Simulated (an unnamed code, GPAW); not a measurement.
## Geometry or basis: what sets the conductance of heptane-1,7-dithiol between two Pt chains

Wanted: T(E) of heptane-1,7-dithiol between two Pt chains at a relaxed geometry in two programs, beside the unrelaxed structure.

Program: GPAW 26.7.0 and the unnamed code. Level of theory: unnamed-code plane waves; relaxation of the junction with the lead ends held, in the first sound run; inputs show where later runs differ. Results are calculated unless marked as measured.

Most raw output is cut from this account.

## Step 1: Set-up

The cell holds 39 atoms: 16 Pt, 2 S, 14 H and 7 C. Cell: a = 10.838 Å, b = 11.996 Å, c = 47.722 Å, α = 90.0°, β = 90.0°, γ = 90.0°. Regions: left lead, 8 atoms (8 Pt); channel, 23 atoms (2 S, 14 H and 7 C); right lead, 8 atoms (8 Pt). Vacuum lies along a and b. The structure is stacked along c, and the current runs across the ab planes.

## Step 2: Relaxation

Transmission follows bond lengths closely, so the atoms between the held lead ends are relaxed first, from a slightly shaken start that lets symmetry break.

input.yaml

```yaml
crystal:
  lattice:
    - [10.8375571816, 0.0, 0.0]
    - [0.0, 11.9959724881, 0.0]
    - [0.0, 0.0, 47.7224722251]
  atoms:
    - { symbol: Pt, position: [0.5, 0.5, 0.0251453863] }
    - { symbol: Pt, position: [0.5, 0.5, 0.0754361589] }
    - { symbol: Pt, position: [0.5, 0.5, 0.1257269316] }
    - { symbol: Pt, position: [0.5, 0.5, 0.1760177042] }
    - { symbol: Pt, position: [0.5, 0.5, 0.2263084768] }
    - { symbol: Pt, position: [0.5, 0.5, 0.2765992495] }
    - { symbol: Pt, position: [0.5000705922, 0.5007369439, 0.3270050552] }
    - { symbol: Pt, position: [0.4975925054, 0.4970754285, 0.3773973243] }
[... 27 atom lines left out ...]
    - { symbol: Pt, position: [0.5, 0.5, 0.8239822958] }
    - { symbol: Pt, position: [0.5, 0.5, 0.8742730684] }
    - { symbol: Pt, position: [0.5, 0.5, 0.9245638411] }
    - { symbol: Pt, position: [0.5, 0.5, 0.9748546137] }
kpoints:
  mp_grid: { grid: [1, 1, 2] }
hamiltonian:
  xc: pbe
scf:
  occupations: { method: fermi_dirac, width: 0.1 }
relax:
  f_tol: 0.03
  max_steps: 80
  constraints: [{ sites: [0, 1, 2, 3, 4, 5, 33, 34, 35, 36, 37, 38] }]
```

Run with:

```console
dft run input.yaml --threads 4 --pin off --max-ram 8192MiB --backend cpu --events-out ev --progress --plain --runs-dir out
```

Run time: 32 min. Hardware: 4 threads of Arm Neoverse N1, shared host; peak memory 7.1 GiB.

Step by step:

```csv
step,energy less that of the first step (eV),largest force component (eV/Å)
1,0.0000,4.3142
2,-1.0090,1.1059
3,-1.2360,0.4486
4,-1.4099,0.3047
5,-1.5753,0.4228
6,-1.7660,0.3662
7,-1.9490,0.2594
8,-2.1186,0.2270
9,-2.2398,0.1709
10,-2.3237,0.1011
11,-2.3597,0.0240
12,-2.3597,0.0239
13,-2.3677,0.0925
14,-2.3703,0.0535
15,-2.3738,0.0474
16,-2.3769,0.0245
17,-2.3782,0.0343
18,-2.3791,0.0351
19,-2.3802,0.0219
20,-2.3802,0.0219
21,-2.3810,0.0092
```

The atoms that moved most (Å):

```csv
atom,dx,dy,dz,length
Pt33,1.127,-1.196,0.652,1.769
Pt7,-1.126,-1.182,-0.673,1.766
Pt8,-1.019,-0.135,-0.903,1.368
Pt32,1.018,-0.151,0.872,1.349
H30,-0.485,0.935,0.309,1.097
H10,0.471,0.922,-0.318,1.083
H28,-0.621,0.283,0.357,0.770
H12,0.626,0.186,-0.358,0.745
```

Numbers from this step:

- free energy: -204114.9055 eV
- smearing term TS: 1.071 eV
- symmetry operations: 1

The relaxation lowered the energy of the cell by 2.38 eV.

## Step 3: Plane waves, PBE

Plane waves give the reference curve, free of the bias of atom-centred orbitals.

This step: unnamed-code plane waves; Landauer transmission by layers, zero bias (unnamed code).

input.yaml

```yaml
crystal:
  lattice:
    - [10.8375571816, 0.0, 0.0]
    - [0.0, 11.9959724881, 0.0]
    - [0.0, 0.0, 47.7224722251]
  atoms:
    - { symbol: Pt, position: [0.5, 0.5, 0.0251453863] }
    - { symbol: Pt, position: [0.5, 0.5, 0.0754361589] }
    - { symbol: Pt, position: [0.5, 0.5, 0.1257269316] }
    - { symbol: Pt, position: [0.5, 0.5, 0.1760177042] }
    - { symbol: Pt, position: [0.5, 0.5, 0.2263084768] }
    - { symbol: Pt, position: [0.5, 0.5, 0.2765992495] }
    - { symbol: Pt, position: [0.3961808458, 0.4022132796, 0.3129068741] }
    - { symbol: Pt, position: [0.4035598611, 0.4857997253, 0.3584773941] }
[... 27 atom lines left out ...]
    - { symbol: Pt, position: [0.5, 0.5, 0.8239822958] }
    - { symbol: Pt, position: [0.5, 0.5, 0.8742730684] }
    - { symbol: Pt, position: [0.5, 0.5, 0.9245638411] }
    - { symbol: Pt, position: [0.5, 0.5, 0.9748546137] }
kpoints:
  mp_grid: { grid: [1, 1, 2] }
hamiltonian:
  xc: pbe
scf:
  occupations: { method: fermi_dirac, width: 0.1 }
output:
  transmission:
    leads: [[0, 1]]
    e_range: [-2, 2]
    de: 0.025
    kmesh: [1, 1]
    reduced_basis: true
  write_potential: true
  write_density: true
  volumetric_format: npy
```

Elapsed: 7.2 h, on 4 threads; peak memory 6.7 GiB; 25 h of CPU time.

Numbers from this step:

```yaml
free_energy: -204114.9058 eV
lead_level: 0 eV from the Fermi level
transmission_at_the_fermi_level_one_spin: 0.004937
open_channels_of_the_lead_at_the_fermi_level_one_spin: 4
step_of_the_potential_along_the_lead: 33 meV
offset_of_the_lead: 0 Å
filling_of_the_lead_less_its_bulk_value_in_size: 4.2 meV
conductance: 0.005074 G₀
```

One spin. Table of transmission, zone mean by energy, zero at the Fermi level:

```csv
energy (eV),"transmission, zone mean"
-2.000,0.00668
-1.800,0.00180
-1.625,0.210
-1.600,0.00604
-1.400,6.6e-4
-1.200,0.211
-1.000,0.00451
-0.800,0.00451
-0.600,0.00845
-0.400,0.00972
-0.200,0.00764
0.000,0.00494
0.200,0.00670
0.400,0.00618
0.600,0.00107
0.800,4.8e-4
1.000,7.9e-4
1.200,4.3e-4
1.400,1.7e-4
1.600,7.5e-5
1.800,3.8e-5
2.000,2.1e-5
```

One spin. Table of open channels, zone mean by energy, zero at the Fermi level:

```csv
energy (eV),"open channels, zone mean"
-2.000,3
-1.900,3
-1.800,3
-1.700,3
-1.600,4
-1.500,4
-1.400,6
-1.300,6
-1.200,6
-1.100,6
-1.000,6
-0.900,6
-0.800,6
-0.700,6
-0.600,6
-0.500,6
-0.400,4
-0.300,4
-0.200,4
-0.100,4
0.000,4
0.100,4
0.200,4
0.300,3
0.400,3
0.500,3
0.600,3
0.700,3
0.800,1
0.900,1
1.000,1
1.100,1
1.200,1
1.300,1
1.400,1
1.500,1
1.600,1
1.700,1
1.800,1
1.900,1
2.000,1
```

Crystal 0, spin -, k parallel (0, 0); distinct values, listed up to 1.5 1/Å. Im kz of the slowest decaying states against energy, zero at the Fermi level:

```csv
energy (eV),decay 1 (Å⁻¹),decay 2 (Å⁻¹),decay 3 (Å⁻¹),decay 4 (Å⁻¹)
-2.000,0.379,0.605,0.605,1.37
-1.800,0.263,0.492,0.492,1.35
-1.600,0.329,0.329,1.33,1.34
-1.400,1.32,1.32,1.38,1.46
-1.200,1.30,1.30,1.36,1.44
-1.000,1.28,1.28,1.34,1.42
-0.800,1.26,1.26,1.32,1.40
-0.600,1.23,1.24,1.30,1.38
-0.400,0.142,0.142,1.21,1.22
-0.200,0.363,1.19,1.20,1.26
0.000,0.478,1.17,1.18,1.24
0.200,0.560,1.15,1.16,1.21
0.400,0.147,0.625,1.13,1.14
0.600,0.245,0.678,1.11,1.11
0.800,0.0226,0.0282,0.310,0.722
1.000,0.115,0.116,0.362,0.760
1.200,0.156,0.156,0.404,0.794
1.400,0.183,0.183,0.439,0.823
1.600,0.201,0.202,0.470,0.849
1.800,0.214,0.215,0.496,0.872
2.000,0.222,0.223,0.520,0.893
```

Crystal 0, spin -, k parallel (0, 0). The Re kz of states that move upwards by energy, zero at the Fermi level:

```csv
energy (eV),channel 1 (Å⁻¹),channel 2 (Å⁻¹),channel 3 (Å⁻¹),channel 4 (Å⁻¹),channel 5 (Å⁻¹),channel 6 (Å⁻¹)
-2.0000,-0.640,-0.639,0.727,-,-,-
-1.7500,-0.590,-0.590,0.752,-,-,-
-1.5000,-0.543,-0.542,0.212,0.779,-,-
-1.2500,-0.496,-0.495,0.377,0.401,0.401,0.808
-1.0000,-0.450,-0.449,0.490,0.628,0.628,0.840
-0.7500,-0.404,-0.404,0.580,0.836,0.836,0.877
-0.5000,-0.358,-0.358,0.656,0.924,1.10,1.10
-0.2500,-0.311,-0.311,0.718,0.984,-,-
0.0000,-0.262,-0.262,0.768,1.07,-,-
0.2500,-0.210,-0.209,0.808,1.22,-,-
0.5000,-0.148,-0.147,0.841,-,-,-
0.7500,-0.0544,-0.0516,0.870,-,-,-
1.0000,0.896,-,-,-,-,-
1.2500,0.920,-,-,-,-,-
1.5000,0.942,-,-,-,-,-
1.7500,0.964,-,-,-,-,-
2.0000,0.985,-,-,-,-,-
```

The electrostatic potential energy of an electron (with the applied field's), less the Fermi level, planar mean oscillates, so the rows of the table below give means over windows of 1 Å about each position, cut where the curve ends. Its first 14 maxima inside the range that stand out by 2 % of the span (Å: eV): 2.4: 5.83, 4.8: 5.82, 7.2: 5.78, 9.5: 5.72, 11.9: 5.60, 14.0: 4.89, 16.0: 5.14, 18.0: 4.89, 20.7: 4.53, 22.1: 4.20, 23.3: 4.35, 24.5: 4.35, 25.7: 4.20, 27.0: 4.53. Its first 14 minima: 1.2: 4.61, 3.6: 4.61, 6.0: 4.57, 8.4: 4.53, 10.9: 4.46, 13.3: 4.22, 14.9: 4.09, 17.2: 3.98, 20.1: 4.04, 21.5: 3.91, 22.7: 3.90, 23.9: 3.84, 25.1: 3.90, 26.2: 3.91.

Electrostatic potential energy of an electron (with the applied field's), less the Fermi level, planar mean against z; means over each step:

```csv
z (Å),"electrostatic potential energy of an electron (with the applied field's), less the Fermi level, planar mean (eV)"
0,5.70
1,4.84
2,5.46
3,5.24
4,5.01
5,5.61
6,4.74
7,5.58
8,4.94
9,5.14
10,5.34
11,4.67
12,5.46
13,4.49
14,4.67
15,4.26
16,4.96
17,4.17
18,4.68
19,4.32
20,4.13
21,4.27
22,4.06
23,4.12
24,4.04
25,4.05
26,4.05
27,4.32
28,4.14
29,4.47
30,4.51
31,4.38
32,4.85
33,4.31
34,4.57
35,4.78
36,5.36
37,4.64
38,5.55
39,4.84
40,5.26
41,5.33
42,4.86
43,5.67
44,4.80
45,5.54
46,5.15
47,5.10
```

The valence density, planar mean oscillates, so the rows of the table below give means over windows of 2.39 Å about each position, cut where the curve ends. Its first 14 maxima inside the range that stand out by 2 % of the span (Å: e/Å³): 1.2: 0.124, 3.6: 0.124, 6.0: 0.124, 8.4: 0.123, 10.7: 0.123, 13.3: 0.123, 14.9: 0.124, 17.2: 0.123, 19.7: 0.0440, 21.6: 0.0421, 22.5: 0.0409, 23.9: 0.0412, 25.2: 0.0410, 26.1: 0.0422. Its first 14 minima: 2.4: 0.0140, 4.8: 0.0141, 7.2: 0.0141, 9.5: 0.0142, 11.9: 0.0145, 14.0: 0.0362, 16.0: 0.0184, 18.2: 0.0234, 20.7: 0.0273, 22.1: 0.0384, 23.3: 0.0317, 24.5: 0.0316, 25.7: 0.0384, 27.0: 0.0273.

The valence density, planar mean by z; means over each step:

```csv
z (Å),"valence density, planar mean (e/Å³)"
1.20,0.0579
3.58,0.0579
5.97,0.0579
8.36,0.0579
10.75,0.0580
13.14,0.0632
15.53,0.0648
17.92,0.0581
20.31,0.0371
22.70,0.0384
25.09,0.0384
27.48,0.0368
29.87,0.0595
32.26,0.0639
34.65,0.0620
37.04,0.0580
39.43,0.0579
41.82,0.0579
44.21,0.0579
46.60,0.0624
```

The largest of the program's own error estimates on the conductance is 6.1 %. T at the Fermi level is 0.00494; the potential still steps by 33 meV from one lead period to the next, more than the program accepts for a lead, so the cell is too short for a firm reference, and the program's own error estimates apply.

## Step 4: GPAW, dzp

The script solves lead and junction separately, takes H and S in the orbital basis, and joins semi-infinite leads through their self-energies; the dzp basis is the working standard.

This step: GPAW LCAO, PAW setups; Landauer transmission from Green's functions with principal layers (ASE), zero bias (GPAW 26.7.0).

run.py

```python
import json
import numpy as np
from ase import Atoms
from ase.transport.calculators import TransportCalculator
from gpaw import GPAW, FermiDirac
from gpaw.lcao.tools import get_lcao_hamiltonian
from scipy.linalg import eigh

# The junction with lead layers at both ends, along the third cell vector
device = Atoms(
    ['Pt', 'Pt', 'Pt', 'Pt', 'Pt', 'Pt', 'Pt', 'Pt', 'S', 'H', 'C', 'H', 'H', 'C', 'H', 'H', 'C', 'H', 'H', 'C', 'H', 'H', 'C', 'H', 'H', 'C', 'H', 'H', 'C', 'H', 'S', 'Pt', 'Pt', 'Pt', 'Pt', 'Pt', 'Pt', 'Pt', 'Pt'],
    positions=[
        [5.41878, 5.99799, 1.20000],
        [5.41878, 5.99799, 3.60000],
        [5.41878, 5.99799, 6.00000],
        [5.41878, 5.99799, 8.40000],
        [5.41878, 5.99799, 10.80000],
        [5.41878, 5.99799, 13.20000],
        [4.29363, 4.82494, 14.93269],
        [4.37360, 5.82764, 17.10743],
        [3.42117, 5.46937, 18.98573],
        [5.38909, 4.18496, 19.65992],
        [4.42953, 4.42682, 20.12852],
        [3.86191, 3.49680, 20.27844],
        [5.30292, 6.02263, 21.28529],
        [4.60680, 5.18583, 21.45004],
        [3.64643, 5.64069, 21.74439],
        [6.01018, 3.75556, 22.29599],
        [5.10656, 4.30569, 22.60589],
        [4.34535, 3.54273, 22.83869],
        [6.26982, 5.79791, 23.64491],
        [5.41581, 5.13385, 23.85928],
        [4.56356, 5.80048, 24.07255],
        [6.48270, 3.54223, 24.88282],
        [5.72284, 4.30699, 25.11408],
        [4.81800, 3.75914, 25.42435],
        [7.18511, 5.64044, 25.97455],
        [6.22358, 5.18799, 26.26882],
        [5.52896, 6.02648, 26.43157],
        [6.96464, 3.49976, 27.44404],
        [6.39832, 4.43088, 27.59174],
        [5.43797, 4.19132, 28.05995],
        [7.40713, 5.47411, 28.73341],
        [6.45717, 5.82957, 30.61352],
        [6.53951, 4.82464, 32.78732],
        [5.41878, 5.99799, 34.52247],
        [5.41878, 5.99799, 36.92247],
        [5.41878, 5.99799, 39.32247],
        [5.41878, 5.99799, 41.72247],
        [5.41878, 5.99799, 44.12247],
        [5.41878, 5.99799, 46.52247]],
    cell=[[10.83756, 0.0, 0.0], [0.0, 11.99597, 0.0], [0.0, 0.0, 47.72247]],
    pbc=True)

# One principal layer of the lead: the first 5 atoms of the device
lead = Atoms(
    ['Pt', 'Pt', 'Pt', 'Pt', 'Pt'],
    positions=[
        [5.41878, 5.99799, 1.20000],
        [5.41878, 5.99799, 3.60000],
        [5.41878, 5.99799, 6.00000],
        [5.41878, 5.99799, 8.40000],
        [5.41878, 5.99799, 10.80000]],
    cell=[[10.83756, 0.0, 0.0], [0.0, 11.99597, 0.0], [0.0, 0.0, 12.0]],
    pbc=True)

settings = dict(mode='lcao', basis='dzp', xc='PBE', h=0.2,
                occupations=FermiDirac(0.1), maxiter=250,
                mixer=dict(beta=0.1, nmaxold=8, weight=100.0),
                convergence=dict(density=0.0001))
energies = np.arange(-2, 2 + 1e-9, 0.025)
eta = 0.0001
n1, n2 = 1, 1
# k and -k transmit alike, so half of the mesh across the current serves
mesh = [(i, j) for i in range(n1) for j in range(n2) if (i, j) <= (-i % n1, -j % n2)]
weights = np.array([1 if (i, j) == (-i % n1, -j % n2) else 2 for i, j in mesh]) / (n1 * n2)

# [... helper functions left out ...]
fermi_lead = ground_state(lead, (1, 1, 10), 'lead.txt')
fermi_device = ground_state(device, (1, 1, 2), 'device.txt')
# [... loop over the mesh left out, but for ...]
        # Shift the lead onto the potential of the device's first layer
        shift = ((H[:, 0, 0] - H0[:, 0, 0]) / S0[0, 0]).real.mean()
# [...]
kT = 8.617333e-5 * 300
bias = [0.1, 0.2, 0.5, 1.0, 1.5, 2.0]
# [... integrals and printing left out ...]
```

Run with:

```console
OMP_NUM_THREADS=1 OPENBLAS_NUM_THREADS=1 python run.py
```

Numbers from this step:

```
conductance                                    : 0.005331 G₀
thermopower                                    : -6.809 μV/K
largest coupling past the next principal layer : 8.09e-6 eV
largest misfit of the first principal layer    : 0.1275 eV
shift that aligns the lead                     : -0.01403 eV
basis functions of the junction                : 619
basis functions of a principal layer           : 135
transmission at the Fermi level (one spin)     : 0.005165
```

One spin. Table of transmission, zone mean by energy, zero at the Fermi level:

```csv
energy (eV),"transmission, zone mean"
-2.000,0.00576
-1.800,0.00137
-1.600,0.0556
-1.400,5.6e-5
-1.200,0.00247
-1.100,0.189
-1.000,0.00762
-0.800,0.00418
-0.600,0.00608
-0.400,0.00711
-0.200,0.00339
0.000,0.00517
0.200,0.00715
0.400,0.00384
0.600,7.1e-4
0.800,7.1e-4
1.000,7.1e-4
1.200,3.4e-4
1.400,1.4e-4
1.600,6.3e-5
1.800,3.3e-5
2.000,1.9e-5
```

Not self-consistent under bias; the bias window is split evenly. The current through one cell, from the zero-bias transmission by bias:

```csv
bias (V),"current through one cell, from the zero-bias transmission (μA)"
0.100,0.0418
0.200,0.0861
0.500,0.219
1.000,0.432
1.500,0.563
2.000,0.694
```

Table of transmission of the three most open eigenchannels by energy, zero at the Fermi level:

```csv
energy (eV),channel 1,channel 2,channel 3
-2.000,0.00576,3.9e-6,1.6e-8
-1.800,0.00137,6.3e-7,5.7e-7
-1.600,0.0556,6.8e-7,5.9e-7
-1.400,4.9e-5,6.9e-6,8.7e-8
-1.200,0.00247,3.8e-7,1.6e-7
-1.000,0.00762,6.6e-7,4.7e-7
-0.800,0.00417,2.3e-6,8.8e-7
-0.600,0.00608,5.1e-6,7.0e-7
-0.400,0.00710,4.1e-6,1.2e-6
-0.200,0.00338,2.9e-6,2.0e-7
0.000,0.00517,3.3e-7,5.0e-11
0.200,0.00715,1.9e-8,0
0.400,0.00384,3.4e-9,0
0.600,7.1e-4,1.0e-9,0
0.800,7.1e-4,0,0
1.000,7.1e-4,0,0
1.200,3.4e-4,0,0
1.400,1.4e-4,0,0
1.600,6.3e-5,0,0
1.800,3.3e-5,0,0
2.000,1.9e-5,0,0
```

At the Fermi level T is 0.00517 against 0.00494 in plane waves. Couplings past the next layer reach 8.1e-6 eV, small enough to drop; the matrix elements of the cell's first layer differ from the bulk lead's by up to 0.13 eV. That layer keeps its own values in the calculation, and only beyond it is the lead taken as perfect. The Fermi levels of lead and junction count from different zeros of potential, one for each periodic cell; with both set to zero, the small remaining shift is what aligns them. Without spin-orbit coupling, which is large for these atoms, channel counts and T are those of the scalar-relativistic bands. By hand: G = 0.005331 × 77.48 μS = 0.413 μS, a resistance of 2421 kΩ; at 0.1 V a linear junction would pass 0.0413 μA, and the integral over the bias window gives 0.0418 μA. Mott's formula, S = -(π²/3)(k_B²T/e) d ln T/dE, has the prefactor 7.33 μV/K·eV at 300 K; T = 0.005036 at -0.025 eV and 0.005377 at 0.025 eV give a slope of 1.31 per eV and S = -9.59 μV/K, beside -6.81 μV/K from the thermal integral, which interpolates the same grid.

## Step 5: GPAW, szp: basis = "szp(dzp)"

The second zeta is dropped, the polarisation orbitals stay.

Edit run.py of step 4 so:

```diff
@@ -66,3 +66,3 @@
 
-settings = dict(mode='lcao', basis='dzp', xc='PBE', h=0.2,
+settings = dict(mode='lcao', basis='szp(dzp)', xc='PBE', h=0.2,
                 occupations=FermiDirac(0.1), maxiter=250,
```

This step gave:

| Item | Value |
| --- | --- |
| conductance | 0.002745 G₀ |
| thermopower | -20.88 μV/K |
| largest coupling past the next principal layer | 8.13e-6 eV |
| largest misfit of the first principal layer | 0.1286 eV |
| shift that aligns the lead | -0.01503 eV |
| basis functions of the junction | 377 |
| basis functions of a principal layer | 75 |
| transmission at the Fermi level (one spin) | 0.002716 |

One spin. The transmission, zone mean by energy, zero at the Fermi level:

```csv
energy (eV),"transmission, zone mean"
-2.000,0.00103
-1.900,6.8e-4
-1.800,3.8e-4
-1.700,2.3e-4
-1.600,5.1e-4
-1.525,0.0119
-1.500,7.2e-4
-1.400,8.4e-5
-1.300,7.6e-5
-1.200,0.00167
-1.100,0.0681
-1.000,0.00138
-0.900,0.00106
-0.800,0.00132
-0.700,0.00175
-0.600,0.00215
-0.500,0.00296
-0.400,0.00279
-0.300,0.00289
-0.200,0.00132
-0.100,0.00205
0.000,0.00272
0.100,0.00366
0.200,0.00401
0.300,0.00432
0.400,0.00161
0.500,6.4e-4
0.600,3.1e-4
0.700,2.8e-4
0.800,4.2e-4
0.900,4.7e-4
1.000,4.4e-4
1.100,3.5e-4
1.200,2.6e-4
1.300,1.8e-4
1.400,1.3e-4
1.500,8.8e-5
1.600,6.4e-5
1.700,4.8e-5
1.800,3.7e-5
1.900,2.9e-5
2.000,2.4e-5
```

The conductance, 0.00274 G₀, lies 49 % below that of the dzp run.

## Step 6: Minimal basis

One function for each valence shell of the setup, as for a first survey of a large system.

Edit run.py of step 5 so:

```diff
@@ -66,3 +66,3 @@
 
-settings = dict(mode='lcao', basis='szp(dzp)', xc='PBE', h=0.2,
+settings = dict(mode='lcao', basis='sz(dzp)', xc='PBE', h=0.2,
                 occupations=FermiDirac(0.1), maxiter=250,
```

This step gave:

* conductance: 0.001810 G₀
* thermopower: -10.50 μV/K
* largest coupling past the next principal layer: 8.11e-6 eV
* largest misfit of the first principal layer: 0.1196 eV
* shift that aligns the lead: -0.01230 eV
* basis functions of the junction: 242
* basis functions of a principal layer: 60
* transmission at the Fermi level (one spin): 0.001762

The conductance, 0.00181 G₀, lies 66 % below that of the dzp run.

## Step 7: revPBE in the dzp basis: xc = "revPBE"

Back in the dzp basis, the functional changes from PBE to revPBE, to set the spread between functionals beside that between bases.

Edit run.py of step 6 so:

```diff
@@ -66,3 +66,3 @@
 
-settings = dict(mode='lcao', basis='sz(dzp)', xc='PBE', h=0.2,
+settings = dict(mode='lcao', basis='dzp', xc='revPBE', h=0.2,
                 occupations=FermiDirac(0.1), maxiter=250,
```

This step gave:

```yaml
conductance: 0.005136 G₀
thermopower: -6.690 μV/K
largest_coupling_past_the_next_principal_layer: 8.03e-6 eV
largest_misfit_of_the_first_principal_layer: 0.1243 eV
shift_that_aligns_the_lead: -0.01346 eV
basis_functions_of_the_junction: 619
basis_functions_of_a_principal_layer: 135
transmission_at_the_fermi_level_one_spin: 0.004975
```

The conductance, 0.00514 G₀, lies 3.7 % below that of the dzp run.

(Part 1 of 2 ends here.)

[Logs are printed without paths, hosts, clocks, repeated set-up lines and the standing remarks that a program may print on its own settings, such as how far it seeks lower states.]

[Hosts, paths, dates, database ids (printed as entryN), source tags and the programs' standing remarks are cut or masked in the printed files.]
